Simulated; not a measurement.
## Notes on MgCl2

```yaml
crystal:
  lattice:
    - [3.66596, 0.00000, 0.00000]
    - [-1.83298, 3.17482, 0.00000]
    - [0.00000, 0.00000, 6.09222]
  atoms:
    - { symbol: Mg, position: [0.00000, 0.00000, 0.00000] }
    - { symbol: Cl, position: [0.33333, 0.66667, 0.25000] }
    - { symbol: Cl, position: [0.66667, 0.33333, 0.75000] }
```

Single point with PBEsol, no spin polarisation. Cutoff 420 eV, PAW datasets, 8×8×4 Γ-centred k mesh, fermi-dirac filling (width 0.1 eV).

(1) Is there a gap, and of what kind?

(2) Which orbitals make up the band edges?

(3) What is the formation energy?

(4) Where is the largest force?

(5) What does the stress say?

Origin: a known structure type with other elements, at an estimated volume, so it need not be a known compound.

Answers

(1) The gap is 4.87 eV, direct at the points sampled. A semilocal functional usually gives too small a gap.

(2) Within 0.7 eV of the edges, the states project mainly on Cl p (99 %) below the gap and on Mg s (65 %), Cl p (18 %) and Cl s (15 %) above it.

(3) -1.88 eV an atom against the elements' usual phases (free molecules for gases, crystals otherwise, with no correction for O₂ or N₂), so it is bound against them; other compounds may still compete. Relaxing would lower it.

(4) The largest is on Cl2 (and as large on other atoms): 1.04 eV/Å, components (0.00, 0.00, -1.04). It makes 54° with the line to a nearest neighbour, Mg1 at 2.61 Å.

(5) The pressure is -4.5 GPa (compression positive), so with the atoms held at these fractions the cell would first shrink; the forces are large, so a full relaxation may end otherwise. The principal stresses -6.4, -3.5, -3.5 GPa differ, so its shape would change too.

The run behind this (3 atoms in its input) needed 15 s of wall time on one thread (processor not recorded). The program was a development build.
